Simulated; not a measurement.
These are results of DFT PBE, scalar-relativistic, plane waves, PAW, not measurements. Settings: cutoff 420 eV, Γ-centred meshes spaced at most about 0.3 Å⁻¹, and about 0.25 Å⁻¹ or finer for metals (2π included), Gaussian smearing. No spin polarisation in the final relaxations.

Temperature and zero-point effects are left out. All come from trial cells, and lower structures may exist.

Problem. These unrelaxed guesses for Ca₂GeN₂ are each relaxed within their symmetry. Order them by the energy at which they end, lowest first.
A.

Space group P-3m1 (No. 164). a = 4.858 Å, b = 4.858 Å, c = 4.502 Å, α = 90.00°, β = 90.00°, γ = 120.00°
```
atom  site  symmetry       x       y       z
  Ca    2d       3m. 0.3333  0.6667  0.2734
  Ge    1a      -3m. 0.0000  0.0000  0.0000
   N    2c       3m. 0.0000  0.0000  0.6197
```

B.

Space group P-3m1 (No. 164). a = 3.729 Å, b = 3.729 Å, c = 7.698 Å, α = 90.00°, β = 90.00°, γ = 120.00°
```csv
atom,site,symmetry,x,y,z
Ca,2d,3m.,0.3333,0.6667,0.7567
Ge,1b,-3m.,0.0000,0.0000,0.5000
N,2c,3m.,0.0000,0.0000,0.2434
```

C.

Space group P-3m1 (No. 164). a = 4.113 Å, b = 4.113 Å, c = 7.012 Å, α = 90.00°, β = 90.00°, γ = 120.00°
```json
{"atom": "Ca", "site": "2d", "symmetry": "3m.", "x": "0.6667", "y": "0.3333", "z": "0.3699"}
{"atom": "Ge", "site": "1a", "symmetry": "-3m.", "x": "0.0000", "y": "0.0000", "z": "0.0000"}
{"atom": "N", "site": "2d", "symmetry": "3m.", "x": "0.6667", "y": "0.3333", "z": "0.7309"}
```

D.

Space group Cmmm (No. 65). a = 5.802 Å, b = 6.982 Å, c = 5.132 Å, α = 90.00°, β = 90.00°, γ = 90.00°
| atom | site | symmetry | x | y | z |
| --- | --- | --- | --- | --- | --- |
| Ca | 4i | m2m | 0.5000 | 0.7748 | 0.0000 |
| Ge | 2c | mmm | 0.5000 | 0.0000 | 0.5000 |
| N | 4f | ..2/m | 0.2500 | 0.2500 | 0.5000 |

Solution. B (ends in P-3m1, 0 meV/atom), A (ends in P-3m1, 166 meV/atom), C (ends in P-3m1, 181 meV/atom), D (ends in Cmmm, 230 meV/atom).

The k mesh leaves some 4 meV/atom of noise in the energy of each metallic cell. Weakly bound directions are ill-defined at this level, which has no dispersion term (P-3m1 at 24.4 Å³/atom), and this can change margins and order among such cells. Cells relaxed within their symmetry can be saddle points. The part of the Crystallography Open Database at hand lists Ca2GeN2 in space group No. 135, which no cell shown has. Some candidate types were left out of the draw beforehand, so a known form may be missing.

Timing: 4 of the runs behind this (PBE cell relaxation; inputs of 5 atoms) took 90 s to 2.1 min of wall time each, on one thread of AMD EPYC 7R43 (Zen 3). Launch command: `dft run input.yaml --threads 1 --pin off --max-ram 2560MiB --backend cpu --events-out ev --progress --plain --runs-dir out`. The hosts were shared, so the times are rough. The program was a development build.
